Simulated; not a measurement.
Competing defect configurations in cubic perovskite LiBaF3, charge 0

Calculated with an electronic-structure code (density functional theory, PAW, plane waves); no spin–orbit coupling unless a column names it. Supercell Ba8Li8F24Ag, charge 0, a = 7.917 Å, b = 7.917 Å, c = 7.917 Å, α = 90.00°, β = 90.00°, γ = 90.00°, the single k point (¼, ¼, ¼). All starts hold the same atoms, so total energies compare directly. Each was relaxed with PBEsol in a fixed cell; other functionals are single points on PBEsol atoms.

Starts (places in fractions of the cell):
- start 1: Ag started midway between two neighbours at (0.375, 0.375, 0.500)
- start 2: an added Ag started as a split pair with a Li atom at (0.250, 0.250, 0.250)
- start 3: Ag started on a F site and F started in the widest void, 1.98 Å apart at the start at (0.250, 0.250, 0.500; 0.000, 0.250, 0.500)
- start 4: Ag started on a Li site and Li started in the widest void, 2.80 Å apart at the start at (0.250, 0.250, 0.250; 0.000, 0.250, 0.000)

Question: Which start is likely to end lowest, and by about how much?

Answer: PBEsol: start 1, start 3, start 4 (one structure), by 0.39 eV over the next; HSE06: start 1, start 3, start 4 (one structure), by 0.41 eV over the next.

```tsv
start	PBEsol energy above the lowest (eV)	HSE06 energy above the lowest (eV)	moment (μB, PBEsol)	nearest atoms at the end (Å)
start 1	0.01	0.01	1.0	F 2.26, Li 2.33, F 2.43, Li 2.44
start 2	0.39	0.41	1.0	F 2.14, F 2.15, Li 2.32, Ba 2.63
start 3	0.00	0.00	1.0	F 2.27, Li 2.33, F 2.42, Li 2.45
start 4	0.00	0.00	1.0	F 2.26, Li 2.34, F 2.42, Li 2.45
```

The functionals agree on the lowest. By HSE06 the Boltzmann weight of the second against the lowest is about 0.008 at 1000 K, before site counts and vibrations. In start 1, start 4 an atom moved over 1.2 Å, so the end is another structure than the start's name says.

Nearest atoms count from the first placed atom, else from the first vacant site. Each end is a point of small forces, not tested as a minimum, and a lower structure may exist that no start reached. The ideal cubic host may itself distort, and open points of one kind can be equal by symmetry.

Wall times with 41 atoms in the input: PBEsol relaxation (4 runs), 90 s to 3.2 min each; HSE06 single point (4 runs), 99 s to 3.1 min each. They ran on 8 threads of various Arm Neoverse and Intel Xeon processors. Launch command: `dft run in.yaml --threads 8 --pin off --max-ram 13300MiB --runs-dir r --events-out ev --progress --plain`. The times give a sense of scale, and aren't a controlled comparison. The machines were shared with other jobs. The program was a development build.
